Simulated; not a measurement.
Consider a crystal of Cu2Se in space group P4/mmm (No. 123), with Cu on 2f; Se on 1d. The guess for Cu2Se was made by a generator: ordered vacancies on the anion sites of caesium chloride (occupants of the shared sites, in ratio, Se: 1, vacant: 1).

The calculation used an electronic-structure code, DFT PBE, scalar-relativistic, plane waves, PAW. Cutoff 420 eV, Γ-centred mesh, Gaussian smearing, no spin polarisation.

Energies over the elements count from the elements' standard structures at the same level, with no fitted energy shifts.

Task: Give the relaxed lattice parameters and positions.

Result:

Space group P4/mmm (No. 123). a = 3.712 Å, b = 3.712 Å, c = 3.573 Å, α = 90.00°, β = 90.00°, γ = 90.00°
```csv
atom,site,symmetry,x,y,z
Cu,2f,mmm.,0.0000,0.5000,0.0000
Se,1d,4/mmm,0.5000,0.5000,0.5000
```

Around Cu lie 4 Se at 2.58 Å and 4 Cu at 2.63 Å; Se is surrounded by 8 Cu at 2.58 Å. Another local minimum with the same sites may exist.

Task: And its energy and gap?

Result: The energy over the elements is +0.10 eV/atom and the gap on the 12×12×14 mesh of the 3-atom cell is 0 eV (a metal). The separate elements lie lower, so it is unstable against them.

The last run used Gaussian smearing of 0.10 eV. No Hubbard U is applied to the 3d shell of Cu. The reference form of Se is held partly by dispersion forces, which this level lacks. Symmetry constrained the relaxation, so the result can be a saddle point.

Wall-clock times with 3 atoms in the input, where recorded: PBE single point, 11 s; PBE cell relaxation (3 runs), 15 to 71 s each. They ran on one thread of Arm Neoverse V2. Launch command: `dft run input.yaml --threads 1 --pin off --max-ram 2048MiB --backend cpu --events-out ev --progress --plain --runs-dir out`. This isn't a like-for-like benchmark. The hosts were shared with other jobs. The program was a development build.
